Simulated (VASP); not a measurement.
Here is a VASP 6.6.1 calculation.

The input INCAR:

```
PREC     = Accurate       # precision mode
ENCUT    = 520            # plane-wave cutoff, eV
EDIFF    = 1E-6           # SCF threshold, eV
ISMEAR   = 0              # smearing method
SIGMA    = 0.05           # smearing width, eV
LREAL    = F              # projectors in reciprocal space
LASPH    = T              # aspherical terms in the spheres
NELM     = 100            # most SCF steps
ALGO     = Normal         # electronic algorithm
ISIF     = 2              # what is computed and relaxed
LWAVE    = F              # write WAVECAR
LCHARG   = F              # write CHGCAR
NBANDS   = 11             # bands
```

Contents of KPOINTS:

```
regular mesh
0
Gamma
  8 8 8
```

The input POSCAR:

```
SiC
1.0
    2.4248711306      0.0000000000      0.0000000000
    0.0000000000      2.4248711306      0.0000000000
    0.0000000000      0.0000000000      2.4248711306
Si C
1 1
Direct
    0.0000000000      0.0000000000      0.0000000000
    0.5000000000      0.5000000000      0.5000000000
```

Potentials or basis: VASP PAW LDA potentials, release 64 (Si, C).

Run with:

```bash
$ cat potpaw_LDA.64/Si/POTCAR potpaw_LDA.64/C/POTCAR > POTCAR
$ mpirun -np 1 vasp_std > vasp.out
```

(1) What does it give for the band gap on the k mesh?

(2) Predict the pressure.

Results:

(1) none (metal or under the smearing width).

(2) 65.7 GPa.

Caveat: the pressure on the cell as given is tens of GPa.

Timing: the LDA single point behind this (2 atoms in its input) needed 1.9 s of wall time on one MPI rank of Intel Xeon 6975P-C (Granite Rapids). The host was shared with other jobs, which can slow a run.
